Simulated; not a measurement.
What strain does to TiS2 (CdI2 type)

TiS2 built on the CdI2 prototype, relaxed with r2SCAN+rVV10 in a plane-wave code. Space group P-3m1 (No. 164), trigonal; a = 3.411 Å, c = 5.739 Å in the conventional setting, 19.27 Å³ an atom. Ti is surrounded by 6 S at 2.42 Å; S is surrounded by 3 Ti at 2.42 Å.

The axes x, y and z are those of this cell:
```
Ti S
1.0
     3.41060    0.00000    0.00000
    -1.70530    2.95367    0.00000
     0.00000    0.00000    5.73872
Ti S
1 2
Cartesian
  0.0000 0.0000 0.0000
  0.0000 1.9691 1.4055
  1.7053 0.9846 4.3332
```

Unstrained: The HSE06 gap is indirect, 0.614 eV (Γ to L), below the direct gap of 1.158 eV at Γ. Meshes: HSE06 6×6×4. Strains are changes of length per length. After each strain the atoms were relaxed again with r2SCAN+rVV10 within the symmetry that the strain leaves, so tilts or polar shifts that break it weren't tested; points keep the names that they have in the unstrained zone. Spin-unpolarised throughout; all numbers are computed.

Changes of the least gap in eV (an overlap counts as a negative gap):
```
                                                      strain  volume change (%)  space group   HSE06
epitaxial -0.5 % in the xy plane, free normal strain +0.40 %               -0.6        P-3m1  -0.075
                            isotropic +1.5 % on every length               +4.6        P-3m1  +0.217
                            isotropic +1.0 % on every length               +3.0        P-3m1  +0.148
                                     uniaxial +2.5 % along x               +2.5         C2/m  +0.069
epitaxial -1.0 % in the xy plane, free normal strain +0.53 %               -1.5        P-3m1  -0.154
```

Epitaxial -0.5 % in the xy plane, free normal strain +0.40 %. HSE06: the gap goes from 0.614 to 0.539 eV (-0.075 eV); with HSE06 the top three valence levels at Γ, grouped 2+1 from the top over 188 meV, become 2+1 over 279 meV.

Isotropic +1.5 % on every length. HSE06: the gap goes from 0.614 to 0.831 eV (+0.217 eV); with HSE06 the top three valence levels at Γ, grouped 2+1 from the top over 188 meV, become 2+1 over 135 meV. For HSE06, dE_g/d ln V = 4.9 eV over this step.

Isotropic +1.0 % on every length. HSE06: the gap goes from 0.614 to 0.762 eV (+0.148 eV); with HSE06 the top three valence levels at Γ, grouped 2+1 from the top over 188 meV, become 2+1 over 154 meV. For HSE06, dE_g/d ln V = 5.0 eV over this step.

Uniaxial +2.5 % along x, other directions held. HSE06: the gap goes from 0.614 to 0.683 eV (+0.069 eV); with HSE06 the top three valence levels at Γ, grouped 2+1 from the top over 188 meV, become 1+1+1 over 172 meV.

Epitaxial -1.0 % in the xy plane, free normal strain +0.53 %. HSE06: the gap goes from 0.614 to 0.460 eV (-0.154 eV); with HSE06 the top three valence levels at Γ, grouped 2+1 from the top over 188 meV, become 2+1 over 350 meV.

The meshes of the hybrids are coarse, so their gaps aren't converged to the digits shown.

The splittings at Γ are without spin-orbit coupling, which regroups them where it is of like size or larger.

Run times: 6 timed runs behind this (HSE06 single point; inputs of 3 atoms) took 63 s to 1.7 min of wall time each (median 70 s), on 2 threads (processor not recorded). The program was a development build.
